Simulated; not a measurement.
Method: DFT PBE, scalar-relativistic, plane waves, PAW. Settings: cutoff 420 eV, Γ-centred meshes spaced at most about 0.3 Å⁻¹, and about 0.25 Å⁻¹ or finer for metals (2π included), Gaussian smearing. No spin polarisation.

All energies are static (0 K, no zero-point motion).

Two forms of Si2F3 were relaxed alike.

1.

```xyz
5
Lattice="3.9087 2.2567 2.0283 -3.9087 2.2567 2.0283 0.0000 -4.5134 2.0283" Properties=species:S:1:pos:R:3 pbc="T T T"
Si    0.0000    0.0000    1.3658
Si    0.0000    0.0000    4.7191
F    -2.5593    2.2567    2.0283
F    -0.6747   -3.3447    2.0283
F     3.2340    1.0880    2.0283
```

2.

```xyz
5
Lattice="2.4275 1.4015 3.6570 -2.4275 1.4015 3.6570 0.0000 -2.8030 3.6570" Properties=species:S:1:pos:R:3 pbc="T T T"
Si    0.0000    0.0000    7.9086
Si    0.0000    0.0000    3.0624
F     1.2137    0.7007    1.8285
F    -1.2137    0.7007    1.8285
F     0.0000   -1.4015    1.8285
```

Question: Which is lower in energy, and by how much?

Answer: Cell 2 is lower, by 254 meV/atom. Cell 1 has space group R32 (No. 155), 21.5 Å³/atom and no gap on its mesh; cell 2 has space group R-3m (No. 166), 14.9 Å³/atom and no gap. In cell 1, Si has 3 F at 1.92 Å; around F lie 2 Si at 1.92 Å and 2 F at 2.34 Å. In cell 2, Si has 3 F at 1.87 Å; F is surrounded by 2 Si at 1.87 Å and 4 F at 2.43 Å. Both come from invented guesses.

Weakly bound directions are ill-defined at this level, which has no dispersion term (R32, R-3m), and this can change margins and order among such cells. In R32, R-3m an odd number of electrons in the primitive cell allows no gap without spin; a larger cell or a magnetic state could open one. A magnetic state wasn't ruled out in cells without spin, among them R32, R-3m. Cells relaxed within their symmetry can be saddle points.
